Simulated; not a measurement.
SiC:

```xyz
2
Lattice="0.0000 2.4175 2.4175 2.4175 0.0000 2.4175 2.4175 2.4175 0.0000" Properties=species:S:1:pos:R:3 pbc="T T T"
Si    0.0000    0.0000    0.0000
C     2.4175    2.4175    2.4175
```

The cell was built by a generator and needn't be a form met in nature.

```yaml
Program: an electronic-structure code
Task: relaxation of cell and atoms
Functional: PBE
Potentials_or_basis: built-in PAW
Cutoff: "420 eV (not typed: the program's choice for these potentials)"
k_mesh: 10 × 10 × 10
Occupations: fermi-dirac, width 0.05 eV
Spin: no spin polarisation
```

At the start: volume 14.13 Å³/atom.

How do energy, volume and symmetry change on relaxing?

It ends after 10 steps and the volume is 8.37 Å³/atom (-40.8 %); space group Fm-3m (No. 225, to 0.05 Å).

Step by step:
```tsv
step	energy change (eV)	largest force (eV/Å)	volume (Å³)
1	0.0000	0.0000	28.26
2	-0.9503	0.0000	24.32
3	-1.7560	0.0000	20.77
4	-2.2393	0.0000	17.58
5	-2.2672	0.0000	16.82
6	-2.2674	0.0000	16.77
7	-2.2674	0.0000	16.76
8	-2.2646	0.0000	16.76
9	-2.2647	0.0000	16.74
10	-2.2647	0.0000	16.74
```

Final structure:
```
Si C
1.0
     0.00000    2.03030    2.03030
     2.03030    0.00000    2.03030
     2.03030    2.03030    0.00000
Si C
1 1
Cartesian
  0.0000 0.0000 0.0000
  2.0303 2.0303 2.0303
```

Caveat: the volume moved by over 15 %; the plane-wave basis is chosen anew once the cell has moved, so the energies of steps on either side of that aren't comparable.

Cost: the PBE cell relaxation behind this (2 atoms in its input) needed 4 s of wall time on 2 threads of Arm Neoverse V2, with a peak memory of 0.28 GiB. Command: `dft run input.yaml --threads 2 --pin off --max-ram 5632MiB --backend cpu --events-out ev --progress --plain --runs-dir out`. The host was shared with other jobs. The program was a development build.
